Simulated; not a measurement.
Computed with an electronic-structure code, DFT PBE, scalar-relativistic, plane waves, PAW. Cutoff 420 eV, Γ-centred meshes of about 0.25 Å⁻¹ or finer for metals and 0.3 Å⁻¹ for insulators (2π included), Gaussian smearing. No spin polarisation.

These are static total energies at zero pressure.

Compare these two cells of B3As5, each relaxed at this level.

1. Space group P3m1 (No. 156), trigonal, a = 3.452 Å, c = 12.897 Å. B on its first site is surrounded by 4 As at 2.10–2.11 Å; B on its second site has 4 As at 2.10–2.13 Å; B on its third site is surrounded by 3 As at 2.07 Å and 1 As at 2.26 Å; around As on its first site lie 3 B at 2.10 Å; around As on its second site lie 4 B at 2.10–2.11 Å; 3 more sites not described.

2. Space group R3m (No. 160), trigonal, a = 3.478 Å, c = 36.532 Å. Around B on its first site lie 4 As at 2.09–2.12 Å; B on its second site has 4 As at 2.09–2.12 Å; around B on its third site lie 4 As at 2.10–2.12 Å; around As on its first site lie 4 B at 2.09–2.12 Å; As on its second site has 3 B at 2.12 Å; 3 more sites not described.

Question: Which would you expect to be lower, and how large is the difference?

Answer: Cell 2 is lower, by 149 meV/atom. Cell 1 has space group P3m1 (No. 156), 16.6 Å³/atom and no gap on its mesh; cell 2 has space group R3m (No. 160), 15.9 Å³/atom and no gap. Counting As atoms around B (those within 1.25 times the shortest such distance or 1.15 times the sum of covalent radii; a plus sign parts nearer from farther groups; a slash parts the counts of unlike sites), cell 1 has B 3+1/4 and cell 2 has B 4. Cell 1 and cell 2 both hold As–As nets. Even the lower one lies +0.15 eV/atom against the reference forms of the elements (uncorrected), so neither is stable at this level. Both come from trial cells of a structure search.

No dispersion correction is applied, so the spacing and binding between layers, chains or molecules are poorly described (P3m1, R3m), and this can change margins and order among such cells. Cells relaxed within their symmetry can be saddle points.

Cost: of two of the runs behind this (PBE cell relaxation; inputs of 8 atoms), the shorter needed 2.6 min of wall time and the longer 7.4 min, on one thread of Intel Xeon 6975P-C (Granite Rapids). Launch command: `dft run input.yaml --threads 1 --pin off --max-ram 2560MiB --backend cpu --events-out ev --progress --plain --runs-dir out`. The hosts were shared, and the program was a development build.
